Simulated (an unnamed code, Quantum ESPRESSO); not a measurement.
# Nb(100), 5 layers against a metal electrode, part 3 of 6

Aim: potential against charge for Nb(100), 5 layers facing a metal electrode, and the capacitance that follows.

Quantum ESPRESSO 7.5; plane-wave DFT, PBEsol, GBRV ultrasoft pseudopotentials; geometry by the unnamed code with PAW datasets.

So far. Step 3 (Self-consistent run: charge -0.0327 e): Inside the slab this potential holds the local part of the pseudopotentials, which can be repulsive at the nuclei; only its value in the vacuum has a meaning of its own. Step 3 (Self-consistent run: charge -0.0327 e): Gauss's law asks for a slope of 180.95 q/A = -0.543 eV/Å in the gap; the run gives -0.544.

## 4. Self-consistent run: charge -0.0163 e

The charge is stepped; where the run before has converged, its density is the start.

Contents of q1.in:

```
&control
  prefix = 'q1'
  outdir = './out'
  pseudo_dir = './pseudo'
  calculation = 'scf'
  tprnfor = .true.
/
&system
  ibrav = 0
  nat = 5
  ntyp = 1
  ecutwfc = 40
  ecutrho = 200
  occupations = 'smearing'
  smearing = 'mv'
  degauss = 0.02
  assume_isolated = 'esm'
  esm_bc = 'bc3'
  tot_charge = -0.0163
/
&electrons
  conv_thr = 1e-08
  mixing_beta = 0.4
  electron_maxstep = 120
  mixing_mode = 'local-TF'
  startingpot = 'file'
/
ATOMIC_SPECIES
  Nb  92.9064  nb_pbesol_v1.uspp.F.UPF
CELL_PARAMETERS angstrom
  3.30000000000000 0.00000000000000 0.00000000000000
  0.00000000000000 3.30000000000000 0.00000000000000
  0.00000000000000 0.00000000000000 21.60000000000000
ATOMIC_POSITIONS crystal
  Nb  0.000000000000 0.000000000000 -0.125795192274
  Nb  0.500000000000 0.500000000000 -0.049406303374
  Nb  0.000000000000 0.000000000000 0.026982585526
  Nb  0.500000000000 0.500000000000 0.105443151406
  Nb  -0.000000000000 0.000000000000 0.172091488570
K_POINTS automatic
  8 8 1 0 0 0
```

Run with:

```console
$ cp -r out/q0.save out/q1.save
$ OMP_NUM_THREADS=1 mpirun -n 4 pw.x -nk 4 -in q1.in > q1.out
```

What it wrote:

```text
[banner, memory and clock lines left out]
Program PWSCF v.7.5 starts
[...]
Message from routine setup:
[...]
number of electrons       =        65.02
     number of Kohn-Sham states=           39
     kinetic-energy cutoff     =      40.0000  Ry
     charge density cutoff     =     200.0000  Ry
[...]
number of k points=    15  Marzari-Vanderbilt smearing, width (Ry)=  0.0200
[...]
Dense  grid:    75683 G-vectors     FFT dimensions: (  30,  30, 192)
[...]
The initial density is read from file :
[...]
negative rho (up, down):  3.322E-03 0.000E+00
     Starting wfcs are   65 randomized atomic wfcs
[...]
negative rho (up, down):  3.746E-03 0.000E+00
[...]
estimated scf accuracy    <       2.11091596 Ry
[...]
negative rho (up, down):  3.340E-03 0.000E+00
[...]
estimated scf accuracy    <       0.07878372 Ry
[...]
negative rho (up, down):  2.877E-03 0.000E+00
[...]
estimated scf accuracy    <       0.01219070 Ry
[...]
negative rho (up, down):  2.758E-03 0.000E+00
[...]
estimated scf accuracy    <       0.03866580 Ry
[...]
negative rho (up, down):  1.954E-03 0.000E+00
[...]
estimated scf accuracy    <       0.00707700 Ry
[...]
negative rho (up, down):  1.992E-03 0.000E+00
[...]
estimated scf accuracy    <       0.00467969 Ry
[...]
negative rho (up, down):  1.756E-03 0.000E+00
[...]
estimated scf accuracy    <       0.00340352 Ry
[...]
negative rho (up, down):  1.620E-03 0.000E+00
[...]
estimated scf accuracy    <       0.00101844 Ry
[...]
negative rho (up, down):  2.000E-03 0.000E+00
[...]
estimated scf accuracy    <       0.00080211 Ry
[...]
negative rho (up, down):  2.109E-03 0.000E+00
[...]
estimated scf accuracy    <       0.00043178 Ry
[...]
negative rho (up, down):  2.368E-03 0.000E+00
[...]
estimated scf accuracy    <       0.00121332 Ry
[...]
negative rho (up, down):  2.746E-03 0.000E+00
[...]
estimated scf accuracy    <       0.00069592 Ry
[...]
negative rho (up, down):  3.270E-03 0.000E+00
[...]
estimated scf accuracy    <       0.00002458 Ry
[...]
negative rho (up, down):  3.223E-03 0.000E+00
[...]
estimated scf accuracy    <       0.00006437 Ry
[...]
negative rho (up, down):  3.535E-03 0.000E+00
[...]
estimated scf accuracy    <       0.00007363 Ry
[...]
negative rho (up, down):  3.589E-03 0.000E+00
[...]
estimated scf accuracy    <       0.00004007 Ry
[...]
negative rho (up, down):  3.584E-03 0.000E+00
[...]
estimated scf accuracy    <       0.00000212 Ry
[...]
negative rho (up, down):  3.603E-03 0.000E+00
[...]
estimated scf accuracy    <       0.00000690 Ry
[...]
negative rho (up, down):  3.578E-03 0.000E+00
[...]
estimated scf accuracy    <       0.00000886 Ry
[...]
negative rho (up, down):  3.581E-03 0.000E+00
[...]
estimated scf accuracy    <       0.00000843 Ry
[...]
negative rho (up, down):  3.579E-03 0.000E+00
[...]
estimated scf accuracy    <       0.00001054 Ry
[...]
negative rho (up, down):  3.626E-03 0.000E+00
[...]
estimated scf accuracy    <       0.00001047 Ry
[...]
negative rho (up, down):  3.653E-03 0.000E+00
[...]
estimated scf accuracy    <       0.00000746 Ry
[...]
negative rho (up, down):  3.671E-03 0.000E+00
[...]
estimated scf accuracy    <       0.00000671 Ry
[...]
negative rho (up, down):  3.663E-03 0.000E+00
[...]
estimated scf accuracy    <       0.00000581 Ry
[...]
negative rho (up, down):  3.651E-03 0.000E+00
[...]
estimated scf accuracy    <       0.00000371 Ry
[...]
negative rho (up, down):  3.660E-03 0.000E+00
[...]
estimated scf accuracy    <       0.00000280 Ry
[...]
negative rho (up, down):  3.664E-03 0.000E+00
[...]
estimated scf accuracy    <       0.00000123 Ry
[...]
negative rho (up, down):  3.667E-03 0.000E+00
[...]
estimated scf accuracy    <       0.00000017 Ry
[...]
negative rho (up, down):  3.668E-03 0.000E+00
[...]
estimated scf accuracy    <       0.00000012 Ry
[...]
negative rho (up, down):  3.664E-03 0.000E+00
[...]
estimated scf accuracy    <       0.00000004 Ry
[...]
negative rho (up, down):  3.670E-03 0.000E+00
[...]
estimated scf accuracy    <       0.00000030 Ry
[...]
negative rho (up, down):  3.671E-03 0.000E+00
[...]
estimated scf accuracy    <       0.00000025 Ry
[...]
negative rho (up, down):  3.669E-03 0.000E+00
[...]
estimated scf accuracy    <       0.00000005 Ry
[...]
negative rho (up, down):  3.666E-03 0.000E+00
[...]
estimated scf accuracy    <       0.00000001 Ry
[...]
negative rho (up, down):  3.665E-03 0.000E+00
[...]
estimated scf accuracy    <       0.00000001 Ry
[...]
negative rho (up, down):  3.664E-03 0.000E+00
[...]
the Fermi energy is    -2.4156 ev
!    total energy              =    -589.36021348 Ry
     estimated scf accuracy    <          1.8E-09 Ry
     smearing contrib. (-TS)   =       0.00141447 Ry
     internal energy E=F+TS    =    -589.36162795 Ry
[...]
one-electron contribution =  -45998.77032526 Ry
     hartree contribution      =   22984.75373261 Ry
     xc contribution           =     -91.17084938 Ry
     ewald contribution        =   22515.82581408 Ry
     convergence has been achieved in  37 iterations
     negative rho (up, down):  3.664E-03 0.000E+00
[...]
Total force =     0.085154     Total SCF correction =     0.000127
[...]
```

This step gave:

| Property | Result |
| --- | --- |
| Fermi energy | -2.416 eV |
| vacuum line at the lower end of the cell, over the Fermi level | 3.831 eV |
| slope of the potential above | -0.2715 eV/Å |
| vacuum line at the upper end of the cell, over the Fermi level | 2.415 eV |

The electrode's potential over the Fermi level goes from 1.207 to 2.415 eV, the far face's from 3.833 to 3.831 eV.

## 5. Ground state

q2.in, as its differences from the input of step 4:

```diff
@@ -1,3 +1,3 @@
 &control
-  prefix = 'q1'
+  prefix = 'q2'
   outdir = './out'
@@ -18,3 +18,3 @@
   esm_bc = 'bc3'
-  tot_charge = -0.0163
+  tot_charge = 0.0
 /
```

Run with:

```console
$ cp -r out/q1.save out/q2.save
$ OMP_NUM_THREADS=1 mpirun -n 4 pw.x -nk 4 -in q2.in > q2.out
```

What it wrote:

```text
[banner, memory and clock lines left out]
Program PWSCF v.7.5 starts
[...]
Message from routine setup:
[...]
number of electrons       =        65.00
     number of Kohn-Sham states=           40
     kinetic-energy cutoff     =      40.0000  Ry
     charge density cutoff     =     200.0000  Ry
[...]
number of k points=    15  Marzari-Vanderbilt smearing, width (Ry)=  0.0200
[...]
Dense  grid:    75683 G-vectors     FFT dimensions: (  30,  30, 192)
[...]
The initial density is read from file :
[...]
negative rho (up, down):  3.663E-03 0.000E+00
     Starting wfcs are   65 randomized atomic wfcs
[...]
negative rho (up, down):  3.974E-03 0.000E+00
[...]
estimated scf accuracy    <       2.04547011 Ry
[...]
negative rho (up, down):  3.559E-03 0.000E+00
[...]
estimated scf accuracy    <       0.07243235 Ry
[...]
negative rho (up, down):  3.179E-03 0.000E+00
[...]
estimated scf accuracy    <       0.00940116 Ry
[...]
negative rho (up, down):  3.096E-03 0.000E+00
[...]
estimated scf accuracy    <       0.03063366 Ry
[...]
negative rho (up, down):  2.318E-03 0.000E+00
[...]
estimated scf accuracy    <       0.00932413 Ry
[...]
negative rho (up, down):  2.117E-03 0.000E+00
[...]
estimated scf accuracy    <       0.00375142 Ry
[...]
negative rho (up, down):  1.914E-03 0.000E+00
[...]
estimated scf accuracy    <       0.00489275 Ry
[...]
negative rho (up, down):  1.784E-03 0.000E+00
[...]
estimated scf accuracy    <       0.00101907 Ry
[...]
negative rho (up, down):  2.200E-03 0.000E+00
[...]
estimated scf accuracy    <       0.00034376 Ry
[...]
negative rho (up, down):  2.426E-03 0.000E+00
[...]
estimated scf accuracy    <       0.00059759 Ry
[...]
negative rho (up, down):  2.445E-03 0.000E+00
[...]
estimated scf accuracy    <       0.00095548 Ry
[...]
negative rho (up, down):  3.181E-03 0.000E+00
[...]
estimated scf accuracy    <       0.00009910 Ry
[...]
negative rho (up, down):  3.137E-03 0.000E+00
[...]
estimated scf accuracy    <       0.00012711 Ry
[...]
negative rho (up, down):  3.478E-03 0.000E+00
[...]
estimated scf accuracy    <       0.00015946 Ry
[...]
negative rho (up, down):  3.700E-03 0.000E+00
[...]
estimated scf accuracy    <       0.00003958 Ry
[...]
negative rho (up, down):  3.695E-03 0.000E+00
[...]
estimated scf accuracy    <       0.00001179 Ry
[...]
negative rho (up, down):  3.716E-03 0.000E+00
[...]
estimated scf accuracy    <       0.00000837 Ry
[...]
negative rho (up, down):  3.827E-03 0.000E+00
[...]
estimated scf accuracy    <       0.00001191 Ry
[...]
negative rho (up, down):  3.847E-03 0.000E+00
[...]
estimated scf accuracy    <       0.00000644 Ry
[...]
negative rho (up, down):  3.846E-03 0.000E+00
[...]
estimated scf accuracy    <       0.00000368 Ry
[...]
negative rho (up, down):  3.883E-03 0.000E+00
[...]
estimated scf accuracy    <       0.00000232 Ry
[...]
negative rho (up, down):  3.862E-03 0.000E+00
[...]
estimated scf accuracy    <       0.00000425 Ry
[...]
negative rho (up, down):  3.887E-03 0.000E+00
[...]
estimated scf accuracy    <       0.00000281 Ry
[...]
negative rho (up, down):  3.887E-03 0.000E+00
[...]
estimated scf accuracy    <       0.00000315 Ry
[...]
negative rho (up, down):  3.854E-03 0.000E+00
[...]
estimated scf accuracy    <       0.00000320 Ry
[...]
negative rho (up, down):  3.864E-03 0.000E+00
[...]
estimated scf accuracy    <       0.00000050 Ry
[...]
negative rho (up, down):  3.871E-03 0.000E+00
[...]
estimated scf accuracy    <       0.00000071 Ry
[...]
negative rho (up, down):  3.877E-03 0.000E+00
[...]
estimated scf accuracy    <       0.00000054 Ry
[...]
negative rho (up, down):  3.870E-03 0.000E+00
[...]
estimated scf accuracy    <       0.00000057 Ry
[...]
negative rho (up, down):  3.845E-03 0.000E+00
[...]
estimated scf accuracy    <       0.00000070 Ry
[...]
negative rho (up, down):  3.843E-03 0.000E+00
[...]
estimated scf accuracy    <       0.00000027 Ry
[...]
negative rho (up, down):  3.852E-03 0.000E+00
[...]
estimated scf accuracy    <       0.00000032 Ry
[...]
negative rho (up, down):  3.822E-03 0.000E+00
[...]
estimated scf accuracy    <       0.00000047 Ry
[...]
negative rho (up, down):  3.855E-03 0.000E+00
[...]
estimated scf accuracy    <       0.00000023 Ry
[...]
negative rho (up, down):  3.850E-03 0.000E+00
[...]
estimated scf accuracy    <       0.00000026 Ry
[...]
negative rho (up, down):  3.850E-03 0.000E+00
[...]
estimated scf accuracy    <       0.00000008 Ry
[...]
negative rho (up, down):  3.864E-03 0.000E+00
[...]
estimated scf accuracy    <       0.00000010 Ry
[...]
negative rho (up, down):  3.885E-03 0.000E+00
[...]
the Fermi energy is    -3.6971 ev
!    total energy              =    -589.35638025 Ry
     estimated scf accuracy    <          9.4E-09 Ry
     smearing contrib. (-TS)   =       0.00149572 Ry
     internal energy E=F+TS    =    -589.35787597 Ry
[...]
one-electron contribution =  -45992.66106414 Ry
     hartree contribution      =   22978.64411192 Ry
     xc contribution           =     -91.16673783 Ry
     ewald contribution        =   22515.82581408 Ry
     convergence has been achieved in  38 iterations
     negative rho (up, down):  3.885E-03 0.000E+00
[...]
Total force =     0.085171     Total SCF correction =     0.000465
[...]
```

Numbers from this step:

| Quantity | Value |
| --- | --- |
| Fermi energy | -3.697 eV |
| vacuum line at the lower end of the cell, over the Fermi level | 3.832 eV |
| slope of the potential above | 1.55e-4 eV/Å |
| vacuum line at the upper end of the cell, over the Fermi level | 3.697 eV |

The run needed 38 iterations to bring the estimated error under 1e-08 Ry.

The electrode's potential over the Fermi level goes from 2.415 to 3.697 eV, the far face's from 3.831 to 3.832 eV.

## 6. Self-consistent run: charge 0.0163 e

q3.in, as its differences from the input of step 5:

```diff
@@ -1,3 +1,3 @@
 &control
-  prefix = 'q2'
+  prefix = 'q3'
   outdir = './out'
@@ -18,3 +18,3 @@
   esm_bc = 'bc3'
-  tot_charge = 0.0
+  tot_charge = 0.0163
 /
```

Run with:

```console
$ cp -r out/q2.save out/q3.save
$ OMP_NUM_THREADS=1 mpirun -n 4 pw.x -nk 4 -in q3.in > q3.out
```

What it wrote:

```text
[banner, memory and clock lines left out]
Program PWSCF v.7.5 starts
[...]
Message from routine setup:
[...]
number of electrons       =        64.98
     number of Kohn-Sham states=           39
     kinetic-energy cutoff     =      40.0000  Ry
     charge density cutoff     =     200.0000  Ry
[...]
number of k points=    15  Marzari-Vanderbilt smearing, width (Ry)=  0.0200
[...]
Dense  grid:    75683 G-vectors     FFT dimensions: (  30,  30, 192)
[...]
The initial density is read from file :
[...]
negative rho (up, down):  3.884E-03 0.000E+00
     Starting wfcs are   65 randomized atomic wfcs
[...]
negative rho (up, down):  4.144E-03 0.000E+00
[...]
estimated scf accuracy    <       2.01655115 Ry
[...]
negative rho (up, down):  3.750E-03 0.000E+00
[...]
estimated scf accuracy    <       0.07277582 Ry
[...]
negative rho (up, down):  3.344E-03 0.000E+00
[...]
estimated scf accuracy    <       0.01031517 Ry
[...]
negative rho (up, down):  3.263E-03 0.000E+00
[...]
estimated scf accuracy    <       0.03367682 Ry
[...]
negative rho (up, down):  2.463E-03 0.000E+00
[...]
estimated scf accuracy    <       0.00795829 Ry
[...]
negative rho (up, down):  2.284E-03 0.000E+00
[...]
estimated scf accuracy    <       0.00292474 Ry
[...]
negative rho (up, down):  2.189E-03 0.000E+00
[...]
estimated scf accuracy    <       0.00483074 Ry
[...]
negative rho (up, down):  2.052E-03 0.000E+00
[...]
estimated scf accuracy    <       0.00088608 Ry
[...]
negative rho (up, down):  2.252E-03 0.000E+00
[...]
estimated scf accuracy    <       0.00027495 Ry
[...]
negative rho (up, down):  2.541E-03 0.000E+00
[...]
estimated scf accuracy    <       0.00094853 Ry
[...]
negative rho (up, down):  2.750E-03 0.000E+00
[...]
estimated scf accuracy    <       0.00040552 Ry
[...]
negative rho (up, down):  3.251E-03 0.000E+00
[...]
estimated scf accuracy    <       0.00031877 Ry
[...]
negative rho (up, down):  3.940E-03 0.000E+00
[...]
estimated scf accuracy    <       0.00000850 Ry
[...]
negative rho (up, down):  3.927E-03 0.000E+00
[...]
estimated scf accuracy    <       0.00000214 Ry
[...]
negative rho (up, down):  3.923E-03 0.000E+00
[...]
estimated scf accuracy    <       0.00000035 Ry
[...]
negative rho (up, down):  3.992E-03 0.000E+00
[...]
estimated scf accuracy    <       0.00000099 Ry
[...]
negative rho (up, down):  3.999E-03 0.000E+00
[...]
estimated scf accuracy    <       0.00000033 Ry
[...]
negative rho (up, down):  4.024E-03 0.000E+00
[...]
estimated scf accuracy    <       0.00000015 Ry
[...]
negative rho (up, down):  4.021E-03 0.000E+00
[...]
estimated scf accuracy    <       0.00000006 Ry
[...]
negative rho (up, down):  4.035E-03 0.000E+00
[...]
estimated scf accuracy    <       0.00000011 Ry
[...]
negative rho (up, down):  4.040E-03 0.000E+00
[...]
estimated scf accuracy    <       0.00000006 Ry
[...]
negative rho (up, down):  4.040E-03 0.000E+00
[...]
the Fermi energy is    -5.0309 ev
!    total energy              =    -589.35110592 Ry
     estimated scf accuracy    <          4.5E-09 Ry
     smearing contrib. (-TS)   =       0.00156875 Ry
     internal energy E=F+TS    =    -589.35267467 Ry
[...]
one-electron contribution =  -45986.27636447 Ry
     hartree contribution      =   22972.25989679 Ry
     xc contribution           =     -91.16202108 Ry
     ewald contribution        =   22515.82581408 Ry
     convergence has been achieved in  47 iterations
     negative rho (up, down):  4.040E-03 0.000E+00
[...]
Total force =     0.085099     Total SCF correction =     0.000296
[...]
```

Numbers from this step:

* Fermi energy: -5.031 eV
* slope of the potential above: 0.2720 eV/Å
* vacuum line at the upper end of the cell, over the Fermi level: 5.032 eV

The electrode's potential over the Fermi level goes from 3.697 to 5.032 eV, the far face's from 3.832 to 3.832 eV.

(Continued in part 4 of 6.)

[Logs are printed without paths, hosts, clocks, repeated set-up lines and the standing remarks that a program may print on its own settings, such as how far it seeks lower states.]

[Hosts, paths, dates, database ids (printed as entryN), source tags and the programs' standing remarks are cut or masked in the printed files.]

[Maps of the electrostatic potential energy from the unnamed code leave out the sawtooth potential of an applied field or a dipole correction, so their vacuum need not be flat; planar profiles and work functions include it.]
